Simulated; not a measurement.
## Ba2CaTeO6, a known structure type with other elements, at an estimated volume

```
Ba Ca Te O
1.0
     0.06177    4.25659    4.20925
     4.26846    0.04659    4.22443
     4.29146    4.29478    0.02358
Ba Ca Te O
2 1 1 6
Cartesian
  2.0147 1.9425 1.9486
  6.3418 6.4305 6.5869
  4.3227 4.4397 8.2352
  4.2766 4.2325 4.3649
  2.5136 4.1628 4.0323
  4.2335 2.4712 4.0975
  6.3442 4.4054 4.3475
  4.1623 6.1088 4.2119
  4.1649 4.2411 2.0285
  4.4555 4.3094 6.0900
```

Method: r2SCAN, no spin polarisation; PAW, plane waves to 500 eV, 4×4×4 (shifted by 0.5, 0.5, 0 steps) mesh, fermi-dirac occupations (width 0.0907 eV), atoms fixed.

(1) Is the cell too large or too small?

(2) Which atom feels the largest force, and which way?

(3) What is the character of the valence top and the conduction bottom?

(4) What is the band gap?

(5) Which element gives electrons and which takes them?

Origin: a known structure type with other elements, at an estimated volume, so it need not be a known compound. Caveats: an odd or shifted mesh can miss the band edges, so this level's true gap may be smaller; no spin-orbit coupling, which can shift this gap by tenths of an eV; atoms or cell far from equilibrium.

## Answers

(1) The pressure is 7.1 GPa (compression positive), so with the atoms held at these fractions the cell would first expand; the forces are large, so a full relaxation may end otherwise. The principal stresses 2.2, 7.9, 11.1 GPa differ, so its shape would change too.

(2) The largest is on Te4: 10.47 eV/Å, components (3.46, 4.21, -8.94). It makes 143° with the line to a nearest neighbour, O10 at 1.74 Å, pointing away from it.

(3) Within 0.7 eV of the edges, the states project mainly on O p (94 %) below the gap and on O p (43 %) and Te s (29 %) above it.

(4) The gap on the k mesh is 3.23 eV; the mesh may miss the band edges, so the true gap of this level can be smaller.

(5) Bader charges in e: Ba +1.59, Ca +1.57, Te +3.44, O -1.39 to -1.33. In the mean Te gives up most and O takes most.

The run behind this (10 atoms in its input) took 3.8 min on one thread (processor not recorded). The program was a development build.
